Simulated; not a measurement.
# Li3P: energy against volume in PBE, exact exchange and the RPA

An exercise on one series of results from a longer session: the logs are not shown, and one member is left open.

Code: an electronic-structure code. PBE orbitals, norm-conserving pseudopotentials, plane waves. (Calculated; spin-unpolarised; the phase may be known or hypothetical.)

## The cell

The cell was relaxed beforehand with r2SCAN; volume changes: +0 %, -5 %, +5 %, -10 %, +10 %.

Space group Fm-3m (No. 225), cubic; a = 5.931 Å in the conventional setting, 13.04 Å³ an atom. Around Li lie 4 Li at 2.57 Å and 4 P at 2.57 Å; around Li lie 8 Li at 2.57 Å; around P lie 8 Li at 2.57 Å.

Structure file:

```cif
data_structure
_symmetry_space_group_name_H-M 'Fm-3m'
_symmetry_Int_Tables_number 225
_cell_length_a 5.9312
_cell_length_b 5.9312
_cell_length_c 5.9312
_cell_angle_alpha 90.000
_cell_angle_beta 90.000
_cell_angle_gamma 90.000
_cell_volume 208.65
loop_
_atom_site_label
_atom_site_type_symbol
_atom_site_symmetry_multiplicity
_atom_site_Wyckoff_symbol
_atom_site_fract_x
_atom_site_fract_y
_atom_site_fract_z
_atom_site_occupancy
Li1 Li 8 c 0.25000 0.75000 0.75000 1
Li2 Li 4 b 0.50000 0.00000 0.00000 1
P1 P 4 a 0.00000 0.00000 0.00000 1
```

The first run:

Contents of input.yaml:

```yaml
crystal:
  lattice:
    - [0.0, 2.9655817476, 2.9655817476]
    - [2.9655817476, 0.0, 2.9655817476]
    - [2.9655817476, 2.9655817476, 0.0]
  atoms:
    - { symbol: Li, position: [0.25, 0.25, 0.25] }
    - { symbol: Li, position: [0.75, 0.75, 0.75] }
    - { symbol: Li, position: [0.5, 0.5, 0.5] }
    - { symbol: P, position: [0.0, 0.0, 0.0] }
kpoints:
  mp_grid: { grid: [4, 4, 4] }
hamiltonian:
  xc: pbe
  pseudopotentials: { kind: nc }
scf:
  occupations: { method: fixed }
output:
  rpa_energy:
    ecut_chi_ladder: [128, 144, 159, 176, 194]
    long_wavelength: optical_limit
basis:
  ecutwfc: 1034.032677
```

Among the steps run: The unscaled cell; Volume -5 %; Volume +5 %; Volume -10 %; Volume +10 %.

One table of the session follows, with a row left open; its other results are not shown here.

It belongs to the step «The three curves». Energies in meV/atom from the unscaled cell:

```
volume (Å³/atom)   PBE  exact exchange  EXX+RPA  RPA correlation
          11.737  22.7            46.8     12.8            -34.0
          12.389   5.5            16.3     -2.1            -18.4
          13.041   0.0             0.0      0.0              0.0
          13.693     ?               ?        ?                ?
          14.345  14.6            -1.0     21.9             22.9
```

**Question.** Estimate the row for volume (Å³/atom) = 13.693.

Worked estimate for «PBE». A straight line through the neighbours (13.041, 0.0) and (14.345, 14.6) gives 0.0 + (14.6 − 0.0) × (13.693 − 13.041) / (14.345 − 13.041) = 7.3; a parabola fitted to 3 rows on both sides gives 3.0.

The run gave: PBE: 3.7; exact exchange: -5.0; EXX+RPA: 3.8; RPA correlation: 8.8. In «PBE» the line misses by +3.6 and the parabola by -0.7.

To keep in mind: The curve is too rough to resolve B₀ and B₀′ of EXX+RPA; its minimum, near 12.8 Å³/atom, is a rough guide.

Timing: 5 timed runs behind this (inputs of 4 atoms) took 32 to 40 s of wall time each (median 36 s), on one NVIDIA H100 GPU, with 2 threads of AMD EPYC 7R13 (Zen 3). The hosts were shared, so the times are rough. The program was a development build.
